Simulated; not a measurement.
**Ga started in the widest void in zincblende GaP, 65 atoms, charge +3**

All numbers come from an electronic-structure code (PAW, plane waves, no spin–orbit coupling) at the single k point (¼, ¼, ¼) without its symmetry partners. The atoms were relaxed with PBEsol in a fixed cell; other functionals are single points on those atoms unless said otherwise. The valence top and gap of the host come from its small cell on a dense mesh, with the band extrema sought between the mesh points, lined up by the mean potential, PBEsol gap 1.45 eV, HSE06 gap 2.24 eV. The charge correction uses an assumed dielectric constant of 11.1.

Relaxed structure:

```
Ga P
1.0
    10.87698    0.00000    0.00000
     0.00000   10.87698    0.00000
     0.00000    0.00000   10.87698
Ga P
33 32
Direct
  0.99904 0.99882 0.99863
  0.99967 0.99946 0.49841
  0.99609 0.49729 0.99866
  0.99776 0.50137 0.50274
  0.49785 0.99540 0.99821
  0.50115 0.99887 0.50259
  0.50126 0.50145 0.00332
  0.51137 0.51239 0.52173
  0.24545 0.24512 0.00182
  0.24700 0.24871 0.50214
  0.25143 0.75428 0.99501
  0.24691 0.74875 0.50450
  0.75493 0.25124 0.99428
  0.74888 0.24662 0.50475
  0.75083 0.75042 0.00036
  0.75516 0.75550 0.49680
  0.24665 0.99769 0.24870
  0.25152 0.00004 0.74926
  0.22986 0.51265 0.24012
  0.24751 0.50141 0.75330
  0.75285 0.99656 0.25091
  0.75071 0.99972 0.75073
  0.74896 0.50243 0.24878
  0.75228 0.49863 0.75451
  0.99686 0.24633 0.24871
  0.00109 0.25135 0.74900
  0.99809 0.75177 0.25100
  0.99987 0.75022 0.75084
  0.51579 0.22898 0.23707
  0.50129 0.24727 0.75333
  0.50206 0.74882 0.24908
  0.49933 0.75209 0.75400
  0.38952 0.38541 0.36238
  0.12191 0.12204 0.12591
  0.12450 0.12371 0.62409
  0.11675 0.63395 0.11403
  0.12323 0.62364 0.62728
  0.63632 0.11455 0.11255
  0.62381 0.12323 0.62750
  0.62548 0.62561 0.12510
  0.63722 0.63642 0.63373
  0.37391 0.37191 0.13026
  0.37678 0.37680 0.62889
  0.37442 0.87311 0.12718
  0.37535 0.87338 0.62532
  0.87297 0.37416 0.12704
  0.87342 0.37482 0.62567
  0.87543 0.87399 0.12496
  0.87683 0.87652 0.62631
  0.37809 0.12339 0.37080
  0.37432 0.12445 0.87685
  0.37339 0.62162 0.37628
  0.37575 0.62327 0.87657
  0.87300 0.12479 0.37599
  0.87814 0.12438 0.87174
  0.87474 0.62392 0.37472
  0.87529 0.62564 0.87614
  0.12117 0.37702 0.37194
  0.12498 0.37410 0.87692
  0.12543 0.87323 0.37595
  0.12445 0.87728 0.87231
  0.62224 0.37279 0.37557
  0.62296 0.37536 0.87683
  0.62339 0.87499 0.37474
  0.62628 0.87483 0.87583
```

Chemical potentials μ are those of reference phases of the elements at zero temperature by the same functional (the usual solids, diamond for C, grey Sn, and the molecules H2, N2, O2, F2, Cl2, Br2 and S8).

| functional | E(defect) − E(host) − Σ nμ + q·E_VBM (eV) | monopole (eV) | alignment (eV) | formation energy at E_F = VBM (eV) | moment (μB) | wall time, shared host |
| --- | --- | --- | --- | --- | --- | --- |
| PBEsol | 1.49 | 1.52 | 0.12 | 3.13 | 0 (no spin) | 28 s on NVIDIA H100 (relaxation) |
| HSE06 | 0.88 | 1.52 | 0.18 | 2.58 | 0 (no spin) | 69 s on NVIDIA H100 |

Q: How does the monopole term follow by hand for this cubic cell?

A: q²·α·e²/(4πε₀)/(2εL) with the Madelung constant α = 2.837 and e²/4πε₀ = 14.40 eV·Å: 9 × 2.837 × 14.40 / (2 × 11.1 × 10.877) = 1.52 eV.

HSE06 one-electron levels near the gap (the ten most localised at most), from the host's valence top, not corrected for the charge's images:

```csv
level (eV),spin,filling,atoms sharing it,element of the atom with most weight
-0.17,both,2.00,51.1,spread
-0.15,both,2.00,51.1,spread
0.65,both,0.00,13.9,Ga
2.52,both,0.00,39.3,spread
```

The charge may sit partly in a band of the host, at the cell's one k point and not at the band edge; then the formation energy is too high and the charge correction doesn't apply as it stands.

The runs had no spin polarisation though PBEsol leaves holes or close levels at the Fermi level; a state of higher spin may be lower.

All elements are taken at their own reference at once; growth conditions shift these energies, within the limits that competing phases set.

One k point and a cell of this size can leave errors of several tenths of an eV in such numbers.
